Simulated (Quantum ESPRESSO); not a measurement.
# LiF (Griceite): phonons by linear response

How does LiF (Griceite) vibrate, and is this structure a minimum?

Main program and level: Quantum ESPRESSO 7.5; DFT PBE, scalar-relativistic, plane waves, PseudoDojo norm-conserving pseudopotentials.

**1. The structure**

Symmetry: Fm-3m, No. 225, cubic system. The conventional cell has a = 4.028 Å, b = 4.028 Å, c = 4.028 Å, α = 90.00°, β = 90.00°, γ = 90.00°. Nearest to Li lie 6 F at 2.01 Å. Nearest to F lie 6 Li at 2.01 Å. Farther neighbours and most contacts between anions are not listed.

Structure file:

```cif
data_structure
_symmetry_space_group_name_H-M 'P 1'
_symmetry_Int_Tables_number 1
_cell_length_a 2.8482
_cell_length_b 2.8482
_cell_length_c 2.8482
_cell_angle_alpha 60.000
_cell_angle_beta 60.000
_cell_angle_gamma 60.000
_cell_volume 16.34
loop_
_atom_site_label
_atom_site_type_symbol
_atom_site_fract_x
_atom_site_fract_y
_atom_site_fract_z
_atom_site_occupancy
Li1 Li 0.00000 0.00000 0.00000 1
F2 F 0.50000 0.50000 0.50000 1
```

**2. A first look**

A cheap run with smearing and empty bands tells whether the crystal has a gap, which decides between fixed occupations and smearing later on.

Contents of probe.in:

```
&CONTROL
  calculation = 'scf'
  prefix      = 'x'
  outdir      = './tmp'
  pseudo_dir  = './pseudo'
  tprnfor     = .true.
  tstress     = .true.
  verbosity   = 'high'
/
&SYSTEM
  ibrav       = 0
  nat         = 2
  ntyp        = 2
  ecutwfc     = 92.0
  occupations = 'smearing'
  smearing    = 'gaussian'
  degauss     = 0.01
/
&ELECTRONS
  conv_thr         = 1.0d-07
  mixing_beta      = 0.7
  electron_maxstep = 100
/
ATOMIC_SPECIES
 Li      6.9400  Li.upf
 F      18.9984  F.upf
CELL_PARAMETERS angstrom
    -2.014000000    0.000000000    2.014000000
     0.000000000    2.014000000    2.014000000
    -2.014000000    2.014000000    0.000000000
ATOMIC_POSITIONS crystal
 Li     0.000000000   0.000000000   0.000000000
 F      0.500000000   0.500000000   0.500000000
K_POINTS automatic
 8 8 8 0 0 0
```

The run is started by

```sh
> OMP_NUM_THREADS=1 mpirun -n 4 pw.x -nk 4 -in probe.in > probe.out
```

Output:

```text
[banners, grids, parts of the stress and lines that vanish by symmetry left out]
Program PWSCF v.7.5
     Message from routine setup:
     using ibrav=0 with symmetry is DISCOURAGED, use correct ibrav instead
[...]
kinetic-energy cutoff     =      92.0000  Ry
     charge density cutoff     =     368.0000  Ry
     scf convergence threshold =      1.0E-07
[...]
Exchange-correlation= PBE
                           (   1   4   3   4   0   0   0)
[...]
48 Sym. Ops., with inversion, found
[...]
(     0          1          0      )
                  (     0          0          1      )
[...]
(  0.0000000  1.0000000  0.0000000 )
                  ( -0.0000000 -0.0000000  1.0000000 )
[...]
(     1          0         -1      )
                  (     0          0         -1      )
[...]
( -0.0000000 -1.0000000 -0.0000000 )
[...]
(     0          1         -1      )
                  (     0          1          0      )
[...]
( -1.0000000  0.0000000  0.0000000 )
                  (  0.0000000  1.0000000 -0.0000000 )
[...]
number of k points=    29  Gaussian smearing, width (Ry)=  0.0100
[...]
End of self-consistent calculation
[...]
the Fermi energy is     9.3679 ev
!    total energy              =     -63.98234797 Ry
[...]
convergence has been achieved in   7 iterations
[...]
atom    1 type  1   force =     0.00000000    0.00000000   -0.00000000
     atom    2 type  2   force =    -0.00000000   -0.00000000    0.00000000
[...]
Total force =     0.000000     Total SCF correction =     0.000000
[...]
total   stress  (Ry/bohr**3)                   (kbar)     P=       16.75
[...]
XML data file, charge density, pseudopotentials, collected wavefunctions

   JOB DONE.
```

Elapsed: 2.8 s, on 4 MPI ranks of Intel Xeon Platinum 8375C at 2.90GHz (Ice Lake), shared host.

Numbers from this step:

```
volume per atom   : 8.169 Å³
pressure          : 1.675 GPa
gap on the k-mesh : 9.114 eV
```

A gap of 9.1 eV opens on this mesh, so the crystal is taken as an insulator; the start stands at 1.7 GPa.

**3. Relaxing the cell and atoms**

The relaxation runs at a cutoff a fifth above that of the response, since stress converges more slowly with the basis than frequencies do. Forces and stress are brought to rest with tight thresholds.

Contents of relax.in:

```
&CONTROL
  calculation   = 'vc-relax'
  prefix        = 'x'
  outdir        = './tmp'
  pseudo_dir    = './pseudo'
  tprnfor       = .true.
  tstress       = .true.
  forc_conv_thr = 2.0d-05
  etot_conv_thr = 1.0d-07
  nstep         = 40
/
&SYSTEM
  ibrav       = 0
  nat         = 2
  ntyp        = 2
  ecutwfc     = 110
  occupations = 'fixed'
  nbnd        = 7
/
&ELECTRONS
  conv_thr         = 1.0d-11
  mixing_beta      = 0.7
  electron_maxstep = 100
/
&IONS
/
&CELL
  press_conv_thr = 0.2
/
ATOMIC_SPECIES
 Li      6.9400  Li.upf
 F      18.9984  F.upf
CELL_PARAMETERS angstrom
    -2.014000000    0.000000000    2.014000000
     0.000000000    2.014000000    2.014000000
    -2.014000000    2.014000000    0.000000000
ATOMIC_POSITIONS crystal
 Li     0.000000000   0.000000000   0.000000000
 F      0.500000000   0.500000000   0.500000000
K_POINTS automatic
 10 10 10 0 0 0
```

The run is started by

```sh
> OMP_NUM_THREADS=1 mpirun -n 4 pw.x -nk 4 -in relax.in > relax.out
```

Output:

```text
[banners, grids, parts of the stress and lines that vanish by symmetry left out]
[banner, memory and clock lines left out]
Program PWSCF v.7.5

[...]
kinetic-energy cutoff     =     110.0000  Ry
     charge density cutoff     =     440.0000  Ry
     scf convergence threshold =      1.0E-11
[...]
energy convergence thresh.=      1.0E-07
     force convergence thresh. =      2.0E-05
     press convergence thresh. =      2.0E-01
     Exchange-correlation= PBE
                           (   1   4   3   4   0   0   0)
[...]
48 Sym. Ops., with inversion, found
[...]
number of k points=    47
[...]
End of self-consistent calculation
[...]
highest occupied, lowest unoccupied level (ev):     0.9070   10.0214
!    total energy              =     -63.98236981 Ry
[...]
convergence has been achieved in  10 iterations
[...]
atom    1 type  1   force =    -0.00000000    0.00000000    0.00000000
     atom    2 type  2   force =     0.00000000    0.00000000    0.00000000
     Total force =     0.000000     Total SCF correction =     0.000000
[...]
total   stress  (Ry/bohr**3)                   (kbar)     P=       17.55
[...]
number of bfgs steps    =   0
[...]
CELL_PARAMETERS (angstrom)
[...]
ATOMIC_POSITIONS (crystal)
Li               0.0000000000        0.0000000000        0.0000000000
F                0.5000000000        0.5000000000        0.5000000000
[...]
New effective cutoffs (rho, wfc):  436.20  109.32
[...]
End of self-consistent calculation
[...]
highest occupied, lowest unoccupied level (ev):     0.8364    9.8714
!    total energy              =     -63.98246559 Ry
[...]
convergence has been achieved in   5 iterations
[...]
atom    1 type  1   force =     0.00000000    0.00000000    0.00000000
     atom    2 type  2   force =     0.00000000    0.00000000   -0.00000000
     Total force =     0.000000     Total SCF correction =     0.000000
[...]
total   stress  (Ry/bohr**3)                   (kbar)     P=       10.99
[...]
number of bfgs steps    =   1
[...]
CELL_PARAMETERS (angstrom)
[...]
ATOMIC_POSITIONS (crystal)
Li               0.0000000000        0.0000000000       -0.0000000000
F                0.5000000000        0.5000000000        0.5000000000
[...]
New effective cutoffs (rho, wfc):  433.36  108.61
[...]
End of self-consistent calculation
[...]
highest occupied, lowest unoccupied level (ev):     0.7598    9.7089
!    total energy              =     -63.98252148 Ry
[...]
convergence has been achieved in   7 iterations
[...]
atom    1 type  1   force =     0.00000000    0.00000000    0.00000000
     atom    2 type  2   force =    -0.00000000    0.00000000    0.00000000
     Total force =     0.000000     Total SCF correction =     0.000000
[...]
total   stress  (Ry/bohr**3)                   (kbar)     P=        4.08
[...]
number of bfgs steps    =   2
[...]
CELL_PARAMETERS (angstrom)
[...]
ATOMIC_POSITIONS (crystal)
[...]
New effective cutoffs (rho, wfc):  431.68  108.19
[...]
End of self-consistent calculation
[...]
highest occupied, lowest unoccupied level (ev):     0.7148    9.6132
!    total energy              =     -63.98253076 Ry
[...]
convergence has been achieved in   7 iterations
[...]
atom    1 type  1   force =     0.00000000    0.00000000    0.00000000
     atom    2 type  2   force =    -0.00000000   -0.00000000    0.00000000
     Total force =     0.000000     Total SCF correction =     0.000000
[...]
total   stress  (Ry/bohr**3)                   (kbar)     P=        0.10
[...]
number of bfgs steps    =   3
[...]
CELL_PARAMETERS (angstrom)
[...]
ATOMIC_POSITIONS (crystal)
[...]
New effective cutoffs (rho, wfc):  431.64  108.18
[...]
End of self-consistent calculation
[...]
highest occupied, lowest unoccupied level (ev):     0.7136    9.6108
!    total energy              =     -63.98253076 Ry
[...]
convergence has been achieved in   4 iterations
[...]
atom    1 type  1   force =    -0.00000000    0.00000000    0.00000000
     atom    2 type  2   force =     0.00000000    0.00000000   -0.00000000
     Total force =     0.000000     Total SCF correction =     0.000000
[...]
total   stress  (Ry/bohr**3)                   (kbar)     P=        0.00
[...]
bfgs converged in   5 scf cycles and   4 bfgs steps
[...]
End of BFGS Geometry Optimization
     Final enthalpy           =     -63.9825307637 Ry
     File ./tmp/x.bfgs deleted, as requested
[...]
CELL_PARAMETERS (angstrom)
[...]
ATOMIC_POSITIONS (crystal)
Li              -0.0000000000        0.0000000000       -0.0000000000
F                0.5000000000        0.5000000000        0.5000000000
[...]
Final scf calculation at the relaxed structure.
[...]
kinetic-energy cutoff     =     110.0000  Ry
     charge density cutoff     =     440.0000  Ry
     scf convergence threshold =      1.0E-13
[...]
press convergence thresh. =      2.0E-01
     Exchange-correlation= PBE
                           (   1   4   3   4   0   0   0)
[...]
48 Sym. Ops., with inversion, found
[...]
number of k points=    47
[...]
End of self-consistent calculation
[...]
highest occupied, lowest unoccupied level (ev):     0.7136    9.6108
!    total energy              =     -63.98253123 Ry
[...]
convergence has been achieved in  10 iterations
[...]
atom    1 type  1   force =     0.00000000    0.00000000   -0.00000000
     atom    2 type  2   force =    -0.00000000    0.00000000   -0.00000000
     Total force =     0.000000     Total SCF correction =     0.000000
[...]
total   stress  (Ry/bohr**3)                   (kbar)     P=        0.01
[...]
XML data file, charge density, pseudopotentials, collected wavefunctions
```

It took 12 s on 4 MPI ranks.

Relaxation path:

```csv
step,energy less that of the first step (eV),largest force (eV/Å),pressure (GPa),volume (Å³)
1,0.0000,0.0000,1.76,16.34
2,-0.0013,0.0000,1.10,16.48
3,-0.0021,0.0000,0.41,16.65
4,-0.0022,0.0000,0.01,16.74
5,-0.0022,0.0000,0.00,16.75
6,-0.0022,0.0000,0.00,16.75
```

```csv
"conventional cell, symmetrised",before,after,change
a (Å),4.028,4.061,+0.8 %
b (Å),4.028,4.061,+0.8 %
c (Å),4.028,4.061,+0.8 %
volume (Å³/atom),8.17,8.37,+2.5 %
```

Final coordinates:

```cif
data_structure
_symmetry_space_group_name_H-M 'P 1'
_symmetry_Int_Tables_number 1
_cell_length_a 2.8718
_cell_length_b 2.8718
_cell_length_c 2.8718
_cell_angle_alpha 60.000
_cell_angle_beta 60.000
_cell_angle_gamma 60.000
_cell_volume 16.75
loop_
_atom_site_label
_atom_site_type_symbol
_atom_site_fract_x
_atom_site_fract_y
_atom_site_fract_z
_atom_site_occupancy
Li1 Li 0.00000 0.00000 0.00000 1
F2 F 0.50000 0.50000 0.50000 1
```

The last row of the table of steps is pw.x's closing run on a basis chosen anew for the final cell, so its energy can jump.

Read from the output:

* volume per atom: 8.373 Å³
* pressure: 0.001 GPa
* gap on the k-mesh: 8.897 eV

The volume changes by +2.5 % from the cell with which this run began.

**4. Self-consistent run for the response**

Perturbation theory inherits every error of the wavefunctions, so the threshold is set near the limit of the arithmetic. With a gap, occupations are fixed, which also allows the response to an electric field.

Contents of scf.in:

```
&CONTROL
  calculation = 'scf'
  prefix      = 'x'
  outdir      = './tmp'
  pseudo_dir  = './pseudo'
  tprnfor     = .true.
  tstress     = .true.
/
&SYSTEM
  ibrav       = 0
  nat         = 2
  ntyp        = 2
  ecutwfc     = 92.0
  occupations = 'fixed'
  nbnd        = 7
/
&ELECTRONS
  conv_thr         = 1.0d-12
  mixing_beta      = 0.7
  electron_maxstep = 100
/
ATOMIC_SPECIES
 Li      6.9400  Li.upf
 F      18.9984  F.upf
CELL_PARAMETERS angstrom
    -2.030652048    0.000000000    2.030652048
     0.000000000    2.030652048    2.030652048
    -2.030652048    2.030652048    0.000000000
ATOMIC_POSITIONS crystal
 Li     0.000000000   0.000000000   0.000000000
 F      0.500000000   0.500000000   0.500000000
K_POINTS automatic
 12 12 12 0 0 0
```

The run is started by

```sh
> OMP_NUM_THREADS=1 mpirun -n 4 pw.x -nk 4 -in scf.in > scf.out
```

Output:

```text
[banners, grids, parts of the stress and lines that vanish by symmetry left out]
[banner, memory and clock lines left out]
Program PWSCF v.7.5

[...]
kinetic-energy cutoff     =      92.0000  Ry
     charge density cutoff     =     368.0000  Ry
     scf convergence threshold =      1.0E-12
[...]
Exchange-correlation= PBE
                           (   1   4   3   4   0   0   0)
[...]
48 Sym. Ops., with inversion, found
[...]
number of k points=    72
[...]
End of self-consistent calculation
[...]
highest occupied, lowest unoccupied level (ev):     0.7136    9.6109
!    total energy              =     -63.98250979 Ry
[...]
convergence has been achieved in  12 iterations
[...]
atom    1 type  1   force =     0.00000000    0.00000000    0.00000000
     atom    2 type  2   force =     0.00000000    0.00000000    0.00000000
     Total force =     0.000000     Total SCF correction =     0.000000
[...]
total   stress  (Ry/bohr**3)                   (kbar)     P=       -0.12
[...]
XML data file, charge density, pseudopotentials, collected wavefunctions
```

Run time: 4.6 s. Hardware: 4 MPI ranks.

Numbers from this step:

* pressure: -0.01200 GPa

The cell stands at -0.012 GPa, close enough for phonons.

(Part 1 of 5 ends here.)

[Host names and launcher messages were left out of these logs when they were recorded.]

[Logs are printed without paths, hosts, clocks, repeated set-up lines and the standing remarks that a program may print on its own settings, such as how far it seeks lower states.]

[Hosts, paths, dates, database ids (printed as entryN), source tags and the programs' standing remarks are cut or masked in the printed files.]
